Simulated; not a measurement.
**Relaxing YBRh3**

These are results of an electronic-structure code, DFT PBE, scalar-relativistic, plane waves, PAW, not measurements. Cutoff 420 eV, Γ-centred k mesh, Gaussian smearing, no spin polarisation in the final step.

YBRh3 was placed on the sites of a reported LaYbS3 cell (Cmcm, No. 63), with Y in place of La, B in place of Yb, Rh in place of S, at a guessed volume.

```
Y B Rh
1.0
     1.66232   -5.35156    0.00000
     1.66232    5.35156    0.00000
     0.00000    0.00000    8.06124
Y B Rh
2 2 6
Direct
  0.25349 0.74651 0.75000
  0.74651 0.25349 0.25000
  0.00000 0.00000 0.50000
  0.00000 0.00000 0.00000
  0.64150 0.35850 0.56110
  0.35850 0.64150 0.06110
  0.35850 0.64150 0.43890
  0.64150 0.35850 0.93890
  0.91650 0.08350 0.75000
  0.08350 0.91650 0.25000
```

Cell and atoms relax at zero pressure; the relaxation can't lower the symmetry of the start. After a coarse first stage the cell is made exact in the group found at 0.06 Å.

The zero of energy is the elements' standard structures at the same level; no fitted shifts are applied.

Describe the relaxed structure.

It keeps Cmcm (No. 63), but not the shape of the type it started on. Conventional cell: a = 3.149 Å, b = 11.051 Å, c = 8.783 Å. Y has 9 Rh at 2.76–3.03 Å, 2 Y at 3.15 Å and 2 B at 3.48 Å; B has 6 Rh at 2.09–2.21 Å; around Rh on Wyckoff site f (4 atoms of the primitive cell) lie 2 B at 2.09 Å; Rh on Wyckoff site c (2 atoms of the primitive cell) is coordinated by 2 B at 2.21 Å.

```xyz
10
Lattice="1.5746 -5.5253 0.0000 1.5746 5.5253 0.0000 0.0000 0.0000 8.7832" Properties=species:S:1:pos:R:3 pbc="T T T"
Y     1.5746    2.8249    6.5874
Y     1.5746   -2.8249    2.1958
B     0.0000    0.0000    4.3916
B     0.0000    0.0000    0.0000
Rh    1.5746   -1.3633    4.5312
Rh    1.5746    1.3633    0.1396
Rh    1.5746    1.3633    4.2520
Rh    1.5746   -1.3633    8.6437
Rh    1.5746   -5.2879    6.5874
Rh    1.5746    5.2879    2.1958
```

What are its volume, energy, density and gap?

The volume per atom is 15.28 Å³ and the density is 8.88 g/cm³. The energy over the elements is -0.39 eV/atom and the gap on the 12×12×4 mesh is 0 eV (a metal).

The final run used a 12×12×4 mesh on its 10-atom cell and 0.10 eV smearing. For metals, differences of a few meV/atom aren't resolved. A structure relaxed within its symmetry needn't be a true minimum.

Cost: 3 runs of about 12 core-minutes in all, on Arm Neoverse V1 (shared hosts).